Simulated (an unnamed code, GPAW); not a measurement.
# Ballistic transport through ethane-1,2-dithiol between two Ni chains, from relaxation to T(E)

Wanted: T(E) of ethane-1,2-dithiol between two Ni chains at a relaxed geometry in two programs, beside the unrelaxed structure.

Program: GPAW 26.7.0 and the unnamed code. Level of theory: unnamed-code plane waves; relaxation of the junction with the lead ends held, in the first sound run; inputs show where later runs differ. Results are calculated unless marked as measured.

## (1) Starting point

The cell holds 24 atoms: 16 Ni, 2 S, 4 H and 2 C. Its edges and angles: a = 9.355 Å, b = 9.000 Å, c = 39.338 Å, α = 90.0°, β = 90.0°, γ = 90.0°. Regions: left lead, 8 atoms (8 Ni); channel, 8 atoms (2 S, 4 H and 2 C); right lead, 8 atoms (8 Ni). Vacuum lies along a and b. The structure is stacked along c, and the current runs across the ab planes.

## (2) Relaxation

Transmission follows bond lengths closely, so the atoms between the held lead ends are relaxed first, from a slightly shaken start that lets symmetry break.

File input.yaml:

```yaml
crystal:
  lattice:
    - [9.3552155566, 0.0, 0.0]
    - [0.0, 9.0, 0.0]
    - [0.0, 0.0, 39.3375417105]
  atoms:
    - { symbol: Ni, position: [0.5, 0.5, 0.0274546897], spin: 1.0 }
    - { symbol: Ni, position: [0.5, 0.5, 0.082364069], spin: 1.0 }
    - { symbol: Ni, position: [0.5, 0.5, 0.1372734483], spin: 1.0 }
    - { symbol: Ni, position: [0.5, 0.5, 0.1921828277], spin: 1.0 }
    - { symbol: Ni, position: [0.5, 0.5, 0.247092207], spin: 1.0 }
    - { symbol: Ni, position: [0.5, 0.5, 0.3020015864], spin: 1.0 }
    - { symbol: Ni, position: [0.5043315324, 0.5011436353, 0.3560240342], spin: 1.0 }
    - { symbol: Ni, position: [0.4994000593, 0.4988684513, 0.4116467122], spin: 1.0 }
    - { symbol: S, position: [0.3826646489, 0.4049626225, 0.4570326639] }
    - { symbol: H, position: [0.6489828885, 0.5169439589, 0.486442901] }
    - { symbol: H, position: [0.4091380214, 0.6305927824, 0.4900903231] }
    - { symbol: C, position: [0.4245226511, 0.5117984536, 0.4944352946] }
    - { symbol: C, position: [0.5739842093, 0.4864664322, 0.5045738192] }
    - { symbol: H, position: [0.5945292663, 0.3612011822, 0.5120950404] }
    - { symbol: H, position: [0.3482726418, 0.4869483934, 0.5136916944] }
    - { symbol: S, position: [0.6125328162, 0.5862080325, 0.5435194536] }
    - { symbol: Ni, position: [0.5062975769, 0.5019060802, 0.5891801295], spin: 1.0 }
    - { symbol: Ni, position: [0.497185264, 0.4982279424, 0.6428351196], spin: 1.0 }
    - { symbol: Ni, position: [0.5, 0.5, 0.6979984136], spin: 1.0 }
    - { symbol: Ni, position: [0.5, 0.5, 0.752907793], spin: 1.0 }
    - { symbol: Ni, position: [0.5, 0.5, 0.8078171723], spin: 1.0 }
    - { symbol: Ni, position: [0.5, 0.5, 0.8627265517], spin: 1.0 }
    - { symbol: Ni, position: [0.5, 0.5, 0.917635931], spin: 1.0 }
    - { symbol: Ni, position: [0.5, 0.5, 0.9725453103], spin: 1.0 }
magnetization:
  spin_polarized: true
kpoints:
  mp_grid: { grid: [1, 1, 2] }
hamiltonian:
  xc: pbe
scf:
  occupations: { method: fermi_dirac, width: 0.1 }
relax:
  f_tol: 0.03
  max_steps: 80
  constraints: [{ sites: [0, 1, 2, 3, 4, 5, 18, 19, 20, 21, 22, 23] }]
```

Run with:

```sh
dft run input.yaml --threads 4 --pin off --max-ram 8192MiB --backend cpu --events-out ev --progress --plain --runs-dir out
```

Numbers of over 12 decimals in the logs are rounded to 6 here.

The program printed:

```text
Engine: dft, aarch64-unknown-linux-gnu
Pseudopotentials: kind: paw
Pseudopotential: Ni, paw, valence charge 18, recommended cutoff 420 eV (normal), Ni.paw
Pseudopotential: S, paw, valence charge 6, recommended cutoff 420 eV (normal), S.paw
Pseudopotential: H, paw, valence charge 1, recommended cutoff 420 eV (normal), H.paw
Pseudopotential: C, paw, valence charge 4, recommended cutoff 420 eV (normal), C.paw
Functional definition: PBE
  parameter kappa = 0.804
  parameter beta = 0.066725
  exchange = pbe_x(kappa = kappa, mu = beta*pi^2/3)
  correlation = pbe_c(beta = beta)
Crystal: 24 atoms, lattice volume = 3312.101 Å³
Basis set: ecut = 420 eV, 64775 PW (Γ), exchange–correlation on 128×128×540 points (8 copies of the dense FFT grid, shifted against one another)
Bands: 197, of which v1, the nominal top of the filled ones, is band 156 counted from 1 (155 counted from 0)
Symmetry: 1 space group operations
Space group: P1 (ITA 1), of the structure as read, at distance tolerance 1.5e-4 Å
Magnetic group: BNS 1.1 (UNI 1), of the structure as read, at distance tolerance 1.5e-4 Å
k-points: 2
Non-local potential: Ni, projectors of the file, l = 0: 3, l = 1: 2, l = 2: 3, l = 3: 1
Non-local potential: S, projectors of the file, l = 0: 2, l = 1: 2, l = 2: 2
Non-local potential: H, projectors of the file, l = 0: 2, l = 1: 1
Non-local potential: C, projectors of the file, l = 0: 2, l = 1: 2, l = 2: 1
PAW form: soft (Blöchl's): semilocal exchange-correlation on the pseudo side does not see the compensation charge
PAW one-centre angular grid: Ni, 590 points (default); XC on 64 Gauss nodes
PAW one-centre angular grid: S, 110 points (default); XC on 64 Gauss nodes
PAW one-centre angular grid: H, 110 points (default); XC on 64 Gauss nodes
PAW one-centre angular grid: C, 110 points (default); XC on 64 Gauss nodes
Initial density: superposition of atomic densities (neutral atoms: chi_scale 0, normalization atom)
Starting moments: Σ|m| = 16 μB on 16 of 24 sites
Initial wavefunctions: pseudopotential atomic-orbital guess
Functional: x = pbe(κ = 0.804, μ = 0.219515), c = pbe(β = 0.066725)
SCF iter   1: F=—  HF=-95743.830266 eV  |F-HF|=—  |Δ(HF+E_count)|=         —  Δρ=2.63e-2 (↑2.63e-2 ↓1.22e-2)  dr2=3.98e1  dr2_m=3.36e0  M=19.975 μB ∫|m|=20.068 μB  β_m=0.30  ethr=3.10e-3  ⟨swp⟩=7.2  Hψ=3318  notcnv=0  defer=50
Mixer restart at iter 1: flushing history
preconditioner: auto → LDOS  [metal: Δε(μ)=0.012 eV  Ē_g=4.915 eV  σ=0.100 eV  W_gap=0.03  n_scr=346 (ndim 8)  ℏωp=8.7 eV  f_vac=0.762  D(μ)=61.57/eV (n_scr^D=346)]
spin=Collinear: LDOS preconditioning applied to the charge; magnetization (m = ρ↑ − ρ↓) channel mixes plain (no charge-response kernel on spin).
SCF iter   2: F=—  HF=-95749.783001 eV  |F-HF|=—  |Δ(HF+E_count)|=    5.95e0  Δρ=1.43e-2 (↑1.43e-2 ↓8.50e-3)  dr2=1.05e1  dr2_m=2.20e0  M=20.552 μB ∫|m|=20.717 μB  β_m=0.47  ethr=3.10e-3  ⟨swp⟩=3.0  Hψ=1422  notcnv=0  defer=64
SCF iter   3: F=—  HF=-95759.078474 eV  |F-HF|=—  |Δ(HF+E_count)|=    9.30e0  Δρ=4.36e-3 (↑4.36e-3 ↓3.35e-3)  dr2=1.40e0  dr2_m=1.59e-1  M=19.968 μB ∫|m|=20.408 μB  β_m=0.55  ethr=3.10e-3  ⟨swp⟩=3.2  Hψ=1437  notcnv=0  defer=60
SCF iter   4: F=—  HF=-95761.608632 eV  |F-HF|=—  |Δ(HF+E_count)|=    2.53e0  Δρ=1.69e-3 (↑1.56e-3 ↓1.69e-3)  dr2=6.22e-2  dr2_m=5.56e-2  M=19.597 μB ∫|m|=20.207 μB  β_m=0.63  ethr=4.50e-4  ⟨swp⟩=3.0  Hψ=1504  notcnv=0  defer=60
SCF iter   5: F=—  HF=-95761.853334 eV  |F-HF|=—  |Δ(HF+E_count)|=         —  Δρ=2.31e-3 (↑8.62e-4 ↓2.31e-3)  dr2=6.92e-2  dr2_m=7.21e-2  M=19.141 μB ∫|m|=19.755 μB  β_m=0.63  ethr=1.99e-5  ⟨swp⟩=2.0  Hψ=1186  notcnv=0  defer=60
SCF iter   6: F=—  HF=-95761.935542 eV  |F-HF|=—  |Δ(HF+E_count)|=   8.22e-2  Δρ=1.38e-3 (↑3.64e-4 ↓1.38e-3)  dr2=3.16e-2  dr2_m=2.08e-2  M=19.016 μB ∫|m|=19.638 μB  β_m=0.81  ethr=1.99e-5  ⟨swp⟩=2.5  Hψ=1178  notcnv=0  defer=60
SCF iter   7: F=—  HF=-95761.986910 eV  |F-HF|=—  |Δ(HF+E_count)|=   5.14e-2  Δρ=6.76e-4 (↑2.38e-4 ↓6.76e-4)  dr2=1.82e-2  dr2_m=2.40e-3  M=18.828 μB ∫|m|=19.474 μB  β_m=0.65  ethr=1.01e-5  ⟨swp⟩=2.0  Hψ=1333  notcnv=0  defer=60
SCF iter   8: F=—  HF=-95761.984392 eV  |F-HF|=—  |Δ(HF+E_count)|=   2.52e-3  Δρ=1.09e-4 (↑6.62e-5 ↓1.09e-4)  dr2=2.70e-4  dr2_m=1.47e-4  M=18.826 μB ∫|m|=19.472 μB  β_m=0.79  ethr=5.83e-6  ⟨swp⟩=2.0  Hψ=1278  notcnv=0  defer=60
SCF iter   9: F=—  HF=-95761.984680 eV  |F-HF|=—  |Δ(HF+E_count)|=   2.88e-4  Δρ=8.84e-5 (↑3.17e-5 ↓8.84e-5)  dr2=2.05e-4  dr2_m=4.78e-5  M=18.822 μB ∫|m|=19.468 μB  β_m=0.79  ethr=8.65e-8  ⟨swp⟩=2.0  Hψ=1450  notcnv=0  defer=60
SCF iter  10: F=—  HF=-95761.984718 eV  |F-HF|=—  |Δ(HF+E_count)|=   3.85e-5  Δρ=4.38e-5 (↑1.34e-5 ↓4.38e-5)  dr2=2.52e-5  dr2_m=1.42e-5  M=18.820 μB ∫|m|=19.466 μB  β_m=0.90  ethr=6.57e-8  ⟨swp⟩=2.0  Hψ=1360  notcnv=0  defer=60
SCF iter  11: F=—  HF=-95761.984753 eV  |F-HF|=—  |Δ(HF+E_count)|=   3.42e-5  Δρ=3.59e-5 (↑9.57e-6 ↓3.59e-5)  dr2=2.50e-5  dr2_m=8.63e-6  M=18.817 μB ∫|m|=19.463 μB  β_m=0.95  ethr=8.08e-9  ⟨swp⟩=2.0  Hψ=1429  notcnv=0  defer=60
SCF iter  12: F=—  HF=-95761.984769 eV  |F-HF|=—  |Δ(HF+E_count)|=   1.64e-5  Δρ=3.66e-5 (↑8.41e-6 ↓3.66e-5)  dr2=2.71e-5  dr2_m=8.58e-6  M=18.816 μB ∫|m|=19.463 μB  β_m=0.97  ethr=8.01e-9  ⟨swp⟩=2.0  Hψ=1424  notcnv=0  defer=60
SCF iter  13: F=—  HF=-95761.984792 eV  |F-HF|=—  |Δ(HF+E_count)|=   2.31e-5  Δρ=2.14e-5 (↑8.29e-6 ↓2.14e-5)  dr2=1.12e-5  dr2_m=3.25e-6  M=18.816 μB ∫|m|=19.463 μB  β_m=0.99  ethr=8.01e-9  ⟨swp⟩=2.0  Hψ=1425  notcnv=0  defer=60
SCF iter  14: F=—  HF=-95761.984803 eV  |F-HF|=—  |Δ(HF+E_count)|=   1.13e-5  Δρ=2.17e-5 (↑6.43e-6 ↓2.17e-5)  dr2=1.06e-5  dr2_m=3.12e-6  M=18.815 μB ∫|m|=19.463 μB  β_m=0.99  ethr=3.58e-9  ⟨swp⟩=2.0  Hψ=1428  notcnv=0  defer=60
SCF iter  15: F=—  HF=-95761.984810 eV  |F-HF|=—  |Δ(HF+E_count)|=   6.41e-6  Δρ=2.90e-5 (↑5.05e-6 ↓2.90e-5)  dr2=3.27e-5  dr2_m=5.43e-6  M=18.817 μB ∫|m|=19.464 μB  β_m=1.00  ethr=3.40e-9  ⟨swp⟩=2.2  Hψ=1358  notcnv=0  defer=60
SCF iter  16: F=—  HF=-95761.984817 eV  |F-HF|=—  |Δ(HF+E_count)|=   7.41e-6  Δρ=3.13e-5 (↑6.36e-6 ↓3.13e-5)  dr2=4.30e-5  dr2_m=5.95e-6  M=18.816 μB ∫|m|=19.463 μB  β_m=0.97  ethr=3.40e-9  ⟨swp⟩=2.0  Hψ=1355  notcnv=0  defer=60
SCF iter  17: F=-95761.984806 eV  HF=-95761.984820 eV  |F-HF|=1.44e-5  |Δ(HF+E_count)|=   3.28e-6  Δρ=2.13e-5 (↑3.16e-6 ↓2.13e-5)  dr2=1.58e-5  dr2_m=2.81e-6  M=18.816 μB ∫|m|=19.463 μB  ethr=3.40e-9  ⟨swp⟩=2.0  Hψ=2229  notcnv=0
SCF 1 converged in 17 iterations: F = -95761.984806 eV  dr2 = 1.58e-5
[...]
spin=Collinear: LDOS preconditioning applied to the charge; magnetization (m = ρ↑ − ρ↓) channel mixes plain (no charge-response kernel on spin).
SCF iter   2: F=—  HF=-95763.629232 eV  |F-HF|=—  |Δ(HF+E_count)|=   2.87e-3  Δρ=2.29e-4 (↑1.51e-4 ↓2.29e-4)  dr2=1.60e-3  dr2_m=6.36e-4  M=18.063 μB ∫|m|=19.070 μB  β_m=0.50  ethr=3.88e-6  ⟨swp⟩=2.0  Hψ=1408  notcnv=0  defer=66
SCF iter   3: F=—  HF=-95763.629747 eV  |F-HF|=—  |Δ(HF+E_count)|=   5.15e-4  Δρ=1.20e-4 (↑7.04e-5 ↓1.20e-4)  dr2=1.54e-4  dr2_m=1.74e-4  M=18.063 μB ∫|m|=19.070 μB  β_m=0.62  ethr=5.11e-7  ⟨swp⟩=2.0  Hψ=1138  notcnv=0  defer=66
SCF iter   4: F=—  HF=-95763.630032 eV  |F-HF|=—  |Δ(HF+E_count)|=   2.85e-4  Δρ=3.11e-5 (↑1.45e-5 ↓3.11e-5)  dr2=2.45e-5  dr2_m=6.16e-6  M=18.063 μB ∫|m|=19.070 μB  β_m=0.67  ethr=4.94e-8  ⟨swp⟩=2.0  Hψ=1422  notcnv=0  defer=66
SCF iter   5: F=—  HF=-95763.630061 eV  |F-HF|=—  |Δ(HF+E_count)|=   2.92e-5  Δρ=1.93e-5 (↑1.06e-5 ↓1.93e-5)  dr2=1.10e-5  dr2_m=2.11e-6  M=18.062 μB ∫|m|=19.069 μB  β_m=0.71  ethr=7.86e-9  ⟨swp⟩=2.0  Hψ=1433  notcnv=0  defer=66
SCF iter   6: F=—  HF=-95763.630062 eV  |F-HF|=—  |Δ(HF+E_count)|=   1.35e-6  Δρ=9.34e-6 (↑2.42e-6 ↓9.34e-6)  dr2=1.22e-6  dr2_m=7.08e-7  M=18.063 μB ∫|m|=19.069 μB  β_m=0.83  ethr=3.54e-9  ⟨swp⟩=2.0  Hψ=1416  notcnv=0  defer=66
SCF iter   7: F=—  HF=-95763.630064 eV  |F-HF|=—  |Δ(HF+E_count)|=   1.74e-6  Δρ=4.79e-6 (↑2.08e-6 ↓4.79e-6)  dr2=6.48e-7  dr2_m=1.67e-7  M=18.063 μB ∫|m|=19.069 μB  β_m=0.86  ethr=3.89e-10  ⟨swp⟩=2.0  Hψ=1359  notcnv=0  defer=66
SCF iter   8: F=—  HF=-95763.630064 eV  |F-HF|=—  |Δ(HF+E_count)|=   2.77e-7  Δρ=3.01e-6 (↑1.35e-6 ↓3.01e-6)  dr2=2.17e-7  dr2_m=5.90e-8  M=18.063 μB ∫|m|=19.069 μB  β_m=0.93  ethr=2.08e-10  ⟨swp⟩=2.0  Hψ=1388  notcnv=0  defer=66
SCF iter   9: F=—  HF=-95763.630064 eV  |F-HF|=—  |Δ(HF+E_count)|=   1.35e-7  Δρ=2.09e-6 (↑1.11e-6 ↓2.09e-6)  dr2=1.38e-7  dr2_m=2.14e-8  M=18.063 μB ∫|m|=19.069 μB  β_m=0.92  ethr=6.95e-11  ⟨swp⟩=2.0  Hψ=1427  notcnv=0  defer=66
SCF iter  10: F=—  HF=-95763.630064 eV  |F-HF|=—  |Δ(HF+E_count)|=   3.22e-8  Δρ=1.21e-6 (↑7.42e-7 ↓1.21e-6)  dr2=4.36e-8  dr2_m=1.02e-8  M=18.063 μB ∫|m|=19.069 μB  β_m=0.96  ethr=4.41e-11  ⟨swp⟩=2.0  Hψ=1428  notcnv=0  defer=66
SCF iter  11: F=—  HF=-95763.630064 eV  |F-HF|=—  |Δ(HF+E_count)|=   1.22e-8  Δρ=1.62e-6 (↑4.40e-7 ↓1.62e-6)  dr2=1.24e-7  dr2_m=1.55e-8  M=18.063 μB ∫|m|=19.069 μB  β_m=0.98  ethr=1.40e-11  ⟨swp⟩=2.0  Hψ=1420  notcnv=0  defer=66
SCF iter  12: F=-95763.630064 eV  HF=-95763.630065 eV  |F-HF|=6.57e-8  |Δ(HF+E_count)|=   2.65e-8  Δρ=1.30e-6 (↑3.05e-7 ↓1.30e-6)  dr2=7.84e-8  dr2_m=1.03e-8  M=18.063 μB ∫|m|=19.069 μB  ethr=1.40e-11  ⟨swp⟩=2.0  Hψ=2330  notcnv=0
SCF 17 converged in 12 iterations: F = -95763.630064 eV  dr2 = 7.84e-8
  greatest PAW one-centre occupation: 1.002 electrons in one spin orbital (limit 2), on the Ni atom at site 20 (counted from 0), in its partial waves of l = 1
relax step  17: F+E_penalty+E_count = -95763.63006444 eV  Δ(F+E_penalty+E_count) = -4.649e-4 eV  max|allowed force component| = 2.277e-2 eV/Å  Δτ_max = 0.0371 Å  (12 SCF iters, accepted)
SCF converged after 12 iterations
Magnetization: 18.0627 μB (165.0314 up, 146.9686 down)
Absolute magnetization: 19.0730 μB (∫|ρ↑−ρ↓|, with the PAW one-centre terms)
Spin contamination: 0.2156 ħ² per cell (⟨S²⟩ above its minimum at these occupations)
Per-site moments (μB) at R_I (Å): [(1.093605, 0.891000), (1.088075, 0.891000), (1.097856, 0.891000), (1.073193, 0.891000), (1.106150, 0.891000), (1.060513, 0.891000), (1.012751, 0.915492), (0.964232, 0.866230), (0.095150, 0.770396), (0.0042275, 0.452538), (0.00279067, 0.452314), (0.000712902, 0.452314), (0.000711565, 0.452309), (0.00277831, 0.452309), (0.00422538, 0.452541), (0.095035, 0.770390), (0.964123, 0.866187), (1.012795, 0.915575), (1.060595, 0.891000), (1.106191, 0.891000), (1.073180, 0.891000), (1.097866, 0.891000), (1.088077, 0.891000), (1.093607, 0.891000)]
Free energy (F): -95763.630064 eV
Harris-Foulkes:  -95763.630065 eV  (|F-HF|=6.57e-8)
Internal energy: -95762.197324 eV  (E = F + TS)
E sigma→0 (E₀):  -95762.913694 eV
Entropy (-TS):   -1.432741 eV (-59.698 meV/atom)
Fermi energy:    -3.437753 eV
--- Per-component energies (eV) ---
  E_band       = -10800.704628
  E_kinetic    = 4932.346042
  E_local      = -151839.441021  (includes V_loc(G=0)·N_el)
  E_nonlocal   = 10426.635447
  E_hartree    = 68152.358357
  E_xc         = -1616.753619
  E_vxc        = -1997.167508  (∫ρ·V_xc dr)
  E_paw        = -27585.818055  (= ΣΔE_a)
  E_vpaw       = -8627.812119  (= ΣTr[D̂ρ^β])
  E_aug_tail   = 0.002935  (compensation charges beyond the density's cutoff)
  E_ewald      = 1768.472590
  E_smearing   = -1.432741  (= −TS)
  E_closure    = -0.000000  (closes the sum)
  Σ components = -95763.630064   (vs F -95763.630064, Δ=0.00e0)
--- Forces (eV/Å), atoms counted from 1 ---
  atom   1  Ni    -0.00056694    -0.00102527     0.03741075
  atom   2  Ni    -0.00211017    -0.00584800    -0.01359019
  atom   3  Ni     0.00000173    -0.00153408    -0.04920073
  atom   4  Ni     0.00539221     0.01682624     0.07547877
  atom   5  Ni    -0.04681135    -0.15435649     0.08687043
  atom   6  Ni     0.04766813     0.15903925     0.64606431
  atom   7  Ni     0.00785531     0.02233017    -0.00386167
  atom   8  Ni    -0.00565891    -0.01013177    -0.01597694
  atom   9  S      0.00817623    -0.00739688    -0.00266349
  atom  10  H      0.00291323     0.00305285    -0.00497227
  atom  11  H      0.00724721    -0.00085714     0.00465317
  atom  12  C     -0.01294394     0.01377536    -0.02183470
  atom  13  C      0.01261145    -0.01385215     0.02207562
  atom  14  H     -0.00725082     0.00059567    -0.00471568
  atom  15  H     -0.00252474    -0.00289531     0.00505067
  atom  16  S     -0.00860734     0.00859478     0.00196007
  atom  17  Ni     0.00626331     0.00987013     0.01681161
  atom  18  Ni    -0.00831058    -0.02276863     0.00408244
  atom  19  Ni    -0.04882581    -0.15873311    -0.64640195
  atom  20  Ni     0.04838391     0.15361459    -0.08728826
  atom  21  Ni    -0.00556319    -0.01669406    -0.07539866
  atom  22  Ni     0.00003525     0.00153337     0.04932055
  atom  23  Ni     0.00214843     0.00582697     0.01351132
  atom  24  Ni     0.00048948     0.00104929    -0.03739475
  max |Σ_I F_I| component: 1.58e-5 eV/Å
--- Relaxed structure (17 steps of the walk, 17 accepted, 0 SCFs on fresh bases) ---
  F+E_penalty+E_count = -95763.63006444 eV   max|allowed force component| = 2.277e-2 eV/Å
  atoms:
    - { symbol: Ni, position: [0.5, 0.500000, 0.027455] }
    - { symbol: Ni, position: [0.5, 0.500000, 0.082364069] }
    - { symbol: Ni, position: [0.5, 0.500000, 0.1372734483] }
    - { symbol: Ni, position: [0.5, 0.500000, 0.192183] }
    - { symbol: Ni, position: [0.5, 0.500000, 0.247092] }
    - { symbol: Ni, position: [0.5, 0.500000, 0.302002] }
    - { symbol: Ni, position: [0.463091, 0.374731, 0.349799] }
    - { symbol: Ni, position: [0.506521, 0.494957, 0.398048] }
    - { symbol: S, position: [0.539735, 0.412791, 0.447383] }
    - { symbol: H, position: [0.641264, 0.459466, 0.518355] }
    - { symbol: H, position: [0.519790, 0.645412, 0.479701] }
    - { symbol: C, position: [0.476175, 0.533231, 0.482968] }
    - { symbol: C, position: [0.524299, 0.466037, 0.517033] }
    - { symbol: H, position: [0.480634, 0.353883, 0.520308] }
    - { symbol: H, position: [0.359207, 0.539746, 0.481641] }
    - { symbol: S, position: [0.460836, 0.586569, 0.552611] }
    - { symbol: Ni, position: [0.493733, 0.504467, 0.601960] }
    - { symbol: Ni, position: [0.538114, 0.624658, 0.650165] }
    - { symbol: Ni, position: [0.5, 0.500000, 0.6979984136] }
    - { symbol: Ni, position: [0.5, 0.500000, 0.752908] }
    - { symbol: Ni, position: [0.5, 0.500000, 0.807817] }
    - { symbol: Ni, position: [0.5, 0.500000, 0.862727] }
    - { symbol: Ni, position: [0.5, 0.500000, 0.917635931] }
    - { symbol: Ni, position: [0.5, 0.500000, 0.9725453103] }
```

Run time: 27 min. Hardware: 4 threads of Arm Neoverse V1, shared host; peak memory 6.5 GiB.

Step by step:

```tsv
step	energy less that of the first step (eV)	largest force component (eV/Å)
1	0.0000	3.3563
2	-0.4914	1.2667
3	-0.7843	0.3150
4	-0.9705	0.2490
5	-1.1034	0.3454
6	-1.2263	0.3118
7	-1.3339	0.1730
8	-1.4382	0.1532
9	-1.5043	0.1842
10	-1.5469	0.2841
11	-1.6011	0.0698
12	-1.6167	0.3488
13	-1.6276	0.3456
14	-1.6394	0.0960
15	-1.6432	0.0103
16	-1.6448	0.0332
17	-1.6453	0.0228
```

The atoms that moved most (Å):

```tsv
atom	dx	dy	dz	length
S9	1.469	0.070	-0.380	1.519
S16	-1.419	0.003	0.358	1.464
H10	-0.072	-0.517	1.255	1.360
H15	0.102	0.475	-1.261	1.351
Ni18	0.383	1.138	0.288	1.235
Ni7	-0.386	-1.138	-0.245	1.226
H11	1.035	0.133	-0.409	1.121
H14	-1.066	-0.066	0.323	1.115
```

This step gave:

```
free energy            : -95763.6301 eV
smearing term TS       : 1.433 eV
magnetization          : 18.06 μB
absolute magnetization : 19.07 μB
symmetry operations    : 1
```

Site moment by atom:

```tsv
atom	site moment (μB)
Ni1	1.09
Ni2	1.09
Ni3	1.10
Ni4	1.07
Ni5	1.11
Ni6	1.06
Ni7	1.01
Ni8	0.96
S9	0.10
H10	0.00
H11	0.00
C12	0.00
C13	0.00
H14	0.00
H15	0.00
S16	0.10
Ni17	0.96
Ni18	1.01
Ni19	1.06
Ni20	1.11
Ni21	1.07
Ni22	1.10
Ni23	1.09
Ni24	1.09
```

The relaxation lowered the energy of the cell by 1.65 eV.

(Continued in part 2 of 4.)

[Logs are printed without paths, hosts, clocks, repeated set-up lines and the standing remarks that a program may print on its own settings, such as how far it seeks lower states.]

[Hosts, paths, dates, database ids (printed as entryN), source tags and the programs' standing remarks are cut or masked in the printed files.]
